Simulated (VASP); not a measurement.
KFeO2:

```
K Fe O
1.0
    -2.60124    2.60124    2.77534
     2.60124   -2.60124    2.77534
     2.60124    2.60124   -2.77534
K Fe O
1 1 2
Direct
  0.00000 0.00000 0.00000
  0.50000 0.50000 0.00000
  0.50000 0.00000 0.50000
  0.00000 0.50000 0.50000
```

The cell was built by a generator and needn't be a form met in nature.

* Program: VASP 6.6.1
* Task: relaxation of cell and atoms
* Functional: PBE
* Potentials or basis: VASP PAW PBE potentials, release 64 (K_sv, Fe, O)
* Cutoff: 520 eV
* k mesh: 4 × 4 × 4
* Occupations: gaussian, width 0.15 eV
* Spin: collinear spin, ferromagnetic start
* Starting moments: [0.0, 3.0, 0.0, 0.0] μB

At the start: pressure -7.9 GPa; volume 18.78 Å³/atom.

Q: How do energy, volume and symmetry change on relaxing?

A: Over 12 steps the energy falls by 518.3 meV/atom and the volume is 16.91 Å³/atom (-10.0 %); space group I4/mmm (No. 139, to 0.05 Å); moment 4.22 μB per cell.

The path:
| step | energy change (eV) | largest force (eV/Å) | pressure (GPa) | volume (Å³) |
| --- | --- | --- | --- | --- |
| 1 | 0.0000 | 0.0000 | -7.87 | 75.12 |
| 2 | -1.5475 | 0.0000 | -3.65 | 64.91 |
| 3 | -1.8312 | 0.0000 | 3.24 | 59.89 |
| 4 | -1.8333 | 0.0000 | 6.29 | 58.33 |
| 5 | -1.8389 | 0.0000 | 4.40 | 58.81 |
| 6 | -1.9919 | 0.0000 | 1.15 | 62.42 |
| 7 | -2.0429 | 0.0000 | 1.26 | 64.49 |
| 8 | -2.0709 | 0.0000 | -0.79 | 68.70 |
| 9 | -2.0730 | 0.0000 | -0.75 | 67.82 |
| 10 | -2.0718 | 0.0000 | -0.41 | 67.12 |
| 11 | -2.0729 | 0.0000 | 0.30 | 67.46 |
| 12 | -2.0731 | 0.0000 | 0.03 | 67.64 |

Final structure:
```cif
data_structure
_symmetry_space_group_name_H-M 'P 1'
_symmetry_Int_Tables_number 1
_cell_length_a 4.6509
_cell_length_b 4.6509
_cell_length_c 4.6509
_cell_angle_alpha 122.980
_cell_angle_beta 122.980
_cell_angle_gamma 84.912
_cell_volume 67.64
loop_
_atom_site_label
_atom_site_type_symbol
_atom_site_fract_x
_atom_site_fract_y
_atom_site_fract_z
_atom_site_occupancy
K1 K 0.00000 0.00000 0.00000 1
Fe1 Fe 0.50000 0.50000 0.00000 1
O1 O 0.50000 0.00000 0.50000 1
O2 O 0.00000 0.50000 0.50000 1
```

Caveat: the k mesh is coarse (spacing up to 0.43 Å⁻¹), so the values aren't converged; a cell with one magnetic atom can't hold antiferromagnetic order, which such compounds often take; the relaxation stopped at a loose force limit of 0.08 eV/Å, so its end isn't a converged minimum.

The PBE cell relaxation behind this (4 atoms in its input) needed 3.7 min of wall time on one MPI rank of Intel Xeon Platinum 8488C (Sapphire Rapids). Launch command: `mpirun -np 1 vasp_std > vasp.out`. The host was shared, so the time is rough.
